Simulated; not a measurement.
**CsBr: a single-point run**

Aim: a sound single-point run of CsBr. The structure is shown as the input types it. The cell is built on a prototype (rocksalt) and needn't be the phase found in nature.

Program: an electronic-structure code. Level of theory: density functional or hybrid calculation with the settings of its input, plane waves (as first typed). These are calculated values, not measurements.

### Step 1. The starting structure

It takes space group Fm-3m (No. 225, cubic). The conventional cell has a = 7.314 Å, b = 7.314 Å, c = 7.314 Å, α = 90.00°, β = 90.00°, γ = 90.00°. Cs (site symmetry m-3m) is surrounded by 6 Br at 3.66 Å. Br (site symmetry m-3m) has 6 Cs at 3.66 Å as nearest neighbours.

Structure file:

```
CELL_PARAMETERS angstrom
0.00000 3.65696 3.65696
3.65696 0.00000 3.65696
3.65696 3.65696 0.00000
ATOMIC_POSITIONS crystal
Cs 0.00000 0.00000 0.00000
Br 0.50000 0.50000 0.50000
```

### Step 2. Input and run

File input.yaml:

```yaml
crystal:
  lattice:
    - [0.0, 3.6569616476, 3.6569616476]
    - [3.6569616476, 0.0, 3.6569616476]
    - [3.6569616476, 3.6569616476, 0.0]
  atoms:
    - { symbol: Cs, position: [0.0, 0.0, 0.0] }
    - { symbol: Br, position: [0.5, 0.5, 0.5] }
kpoints:
  mp_grid: { grid: [4, 4, 4] }
hamiltonian:
  xc: pbe
scf:
  occupations: { method: fixed }
  n_extra_bands: 4
  max_iter: 95
output:
  forces: true
  stress: true
  eigenvalues: true
basis:
  ecutrho_ratio: 1
```

Command:

```
$ dft run input.yaml --threads 4 --pin off --max-ram 3686MiB --backend cpu --events-out ev --progress --plain --runs-dir out
```

What happens when this is run?

This run ends as converged, with warnings (cutoff below recommended). Its log warns: «basis.ecutrho_ratio = 1 (ecutrho = 420 eV) is below the records' recommended 1680 eV»

The suspect setting: basis.ecutrho_ratio is 1. The density grid can't hold the products of the orbitals.

To check: delete basis.ecutrho_ratio (the default then holds).

Time and hardware: of two timed runs behind this (inputs of 2 atoms), the shorter took 0.63 s of wall time and the longer 0.71 s, on 4 threads of Arm Neoverse N1. For example: PBE single point, 0.63 s. The hosts were shared with other jobs. The program was a development build.
